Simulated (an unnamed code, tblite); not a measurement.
MgZn2S3: GFN1-xTB, run from Python

These are simulated results from tblite 0.8.0, not measurements. The cell was built from a prototype and was relaxed with r2SCAN in plane waves (unnamed code). It may be hypothetical. All runs are without spin polarisation.

It is tetragonal, I4/mmm (No. 139); a = 3.616 Å, c = 15.319 Å in the conventional setting, 16.70 Å³ an atom. Around Mg lie 6 S at 2.56–2.59 Å; around S lie 5 Zn at 2.49–2.56 Å and 1 Mg at 2.59 Å; around Zn lie 6 S at 2.49–2.57 Å; around S lie 4 Mg at 2.56 Å and 2 Zn at 2.57 Å.

tblite solves periodic systems at the zone centre alone, so the script builds a cluster of 3×3×1 conventional cells (108 atoms), which folds in a coarse mesh of k points.

Input script:

```python
import json
from ase import Atoms
from ase.build import make_supercell
from ase.units import Bohr, GPa, Hartree
from tblite.interface import Calculator

atoms = Atoms(['Mg', 'S', 'Zn', 'S', 'Zn', 'S'],
              cell=[[-1.80818747, 1.80818747, 7.6594359], [1.80818747, -1.80818747, 7.6594359], [1.80818747, 1.80818747, -7.6594359]],
              scaled_positions=[[0.0, 0.0, 0.0], [0.830700033, 0.830700033, 0.0], [0.331929977, 0.331929977, 0.0], [0.169299967, 0.169299967, 0.0], [0.668070023, 0.668070023, 0.0], [0.5, 0.5, 0.0]],
              pbc=True)
cluster = make_supercell(atoms, [[0, 3, 3], [3, 0, 3], [1, 1, 0]])
calc = Calculator('GFN1-xTB', cluster.numbers, cluster.positions / Bohr, lattice=cluster.cell[:] / Bohr, periodic=cluster.pbc)
calc.set('temperature', 0.02 / Hartree)
calc.set('max-iter', 150)
res = calc.singlepoint()
levels = res.get('orbital-energies') * Hartree
nv = round(res.get('orbital-occupations').sum() / 2)
cells = len(cluster) // len(atoms)
out = {'energy_per_cell': res.get('energy') * Hartree / cells, 'homo': levels[nv - 1], 'lumo': levels[nv],
       'stress': (-res.get('virial') * Hartree / cluster.get_volume() / GPa).tolist(), 'charges': res.get('charges')[:len(atoms)].tolist(), 'electrons': 2 * nv / cells}
json.dump(out, open('results.json', 'w'))
for key, value in out.items():
    print(key, value)
```

Command: `python run.py`.

What it printed:

```
------------------------------------------------------------
  cycle        total energy    energy error   density error
------------------------------------------------------------
      1     -238.3367708739  -2.3756285E+02   8.5121465E-01
      2     -244.6179404099  -6.2811695E+00   3.0630078E-01
      3     -245.5064252240  -8.8848481E-01   2.2191259E-01
      4     -245.4040702979   1.0235493E-01   1.2065940E-01
      5     -245.8391889545  -4.3511866E-01   2.5995734E-02
      6     -245.3186734938   5.2051546E-01   6.2031128E-02
      7     -245.8347995216  -5.1612603E-01   1.8369682E-02
      8     -245.8104177646   2.4381757E-02   2.1245866E-02
      9     -245.8652858649  -5.4868100E-02   8.0773496E-03
     10     -245.8666816628  -1.3957979E-03   4.9981861E-03
     11     -245.8674325621  -7.5089925E-04   3.1129937E-03
     12     -245.8681816743  -7.4911224E-04   2.2563119E-03
     13     -245.8684622848  -2.8061047E-04   1.3722379E-03
     14     -245.8687074622  -2.4517743E-04   7.6938116E-04
     15     -245.8687162670  -8.8047669E-06   5.9711274E-04
     16     -245.8687189391  -2.6720470E-06   3.9279075E-04
     17     -245.8687243809  -5.4418490E-06   2.6230528E-04
     18     -245.8687293458  -4.9648506E-06   1.7281998E-04
     19     -245.8687323409  -2.9951007E-06   8.9711042E-05
     20     -245.8687335289  -1.1880598E-06   3.3452474E-05
     21     -245.8687335767  -4.7839364E-08   1.0365770E-05
------------------------------------------------------------

energy_per_cell -371.6905011488469
homo -11.878672071646127
lumo -11.864503568378641
stress [[7.395110680976962, 3.556521193941988e-06, 3.4918989714019923e-06], [3.556521193805681e-06, 7.39511068097682, 3.491899257508362e-06], [3.4918989713300025e-06, 3.491899257504327e-06, 5.0828716372758365]]
charges [0.40519202469122495, -0.2747574868974012, 0.2579052749424101, -0.27476665404402284, 0.25790874065850244, -0.371416570833257]
electrons 24.0
```

The cycle table is in hartree for the whole cluster, and the lines after it are in eV (the energy for one cell). The printed stress is in GPa and positive in compression, and the pressure is its mean diagonal.

GFN1-xTB gives a level spacing of 0.01 eV, too small to call a gap. On the same cell, plane-wave PBE (unnamed code, 10×10×10 k points and the special points) gives a gap of 0.41 eV and r2SCAN a gap of 0.85 eV; on shared hosts these took about 16 and 48 core-seconds on the 6-atom cell. Semilocal gaps usually lie below measured ones.

The same script was run on cells scaled at fixed shape and fractional coordinates:

```json
{"volume (Å³/atom)": "14.69", "energy (meV/atom)": "170.3", "pressure (GPa, positive in compression)": "22.18", "gap (eV)": "0.02"}
{"volume (Å³/atom)": "15.69", "energy (meV/atom)": "61.0", "pressure (GPa, positive in compression)": "13.22", "gap (eV)": "0.02"}
{"volume (Å³/atom)": "16.70", "energy (meV/atom)": "0.0", "pressure (GPa, positive in compression)": "6.62", "gap (eV)": "0.01"}
{"volume (Å³/atom)": "17.70", "energy (meV/atom)": "-25.4", "pressure (GPa, positive in compression)": "1.74", "gap (eV)": "0.00"}
{"volume (Å³/atom)": "18.70", "energy (meV/atom)": "-24.2", "pressure (GPa, positive in compression)": "-1.94", "gap (eV)": "0.00"}
```

A Birch-Murnaghan fit puts the minimum at 18.13 Å³/atom, 8.6 % above the given cell, with a bulk modulus of 67.3 GPa at fixed shape.

xTB was fitted mostly to molecules, and a small cluster samples few k points, so gaps, pressures and kinks along a curve can be far from a solid's.
